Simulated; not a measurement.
Crystal: TiAs.

```xyz
2
Lattice="1.8269 -2.4282 0.0000 1.8269 2.4282 0.0000 0.0000 0.0000 3.5422" Properties=species:S:1:pos:R:3 pbc="T T T"
Ti    0.0000    0.0000    0.0000
As    1.8269    0.0000    1.7711
```

The cell was built by a generator and needn't be a form met in nature.

* Program: an electronic-structure code
* Task: single point
* Functional: PBE
* Potentials or basis: all-electron LAPW, scalar-relativistic
* Cutoff: 281 eV (chosen from the basis error)
* Basis error allowed: 0.001 eV/atom
* k mesh: 9 × 9 × 8
* Occupations: fermi-dirac, width 0.05 eV
* Spin: no spin polarisation

On this cell: pressure 6.6 GPa; largest force under 0.003 eV/Å; band gap on the k mesh none (metal or under the smearing width).

The same run follows on a disturbed copy (atoms moved at random, drawn with an rms of 0.05 Å):

```
CELL_PARAMETERS angstrom
1.82687 -2.42817 0.00000
1.82687 2.42817 0.00000
0.00000 0.00000 3.54223
ATOMIC_POSITIONS crystal
Ti 0.00534 0.00093 0.01768
As 0.48662 0.49587 0.49378
```

Problem. What changes?

Solution. The energy (extrapolated to zero smearing) moves by +22.7 meV/atom; pressure 7.4 GPa; largest force 0.971 eV/Å; band gap on the k mesh none (metal or under the smearing width).

Forces on the atoms (eV/Å):
```
Ti  -0.449 -0.052 -0.859
As   0.449  0.052  0.859
```

Stress tensor (GPa, compression positive):
```
 7.85  0.05  0.82
 0.05  7.25 -0.09
 0.82 -0.09  7.04
```

The runs don't all hold the same shells in valence.

Timing: of two timed runs behind this (PBE single point; inputs of 2 atoms), the shorter took 21 s of wall time and the longer 1.9 min, on one thread of Arm Neoverse V2. Launch command: `dft run input.yaml --threads 1 --pin off --max-ram 3072MiB --backend cpu --events-out ev --progress --plain --runs-dir out`. The hosts were shared, and the program was a development build.
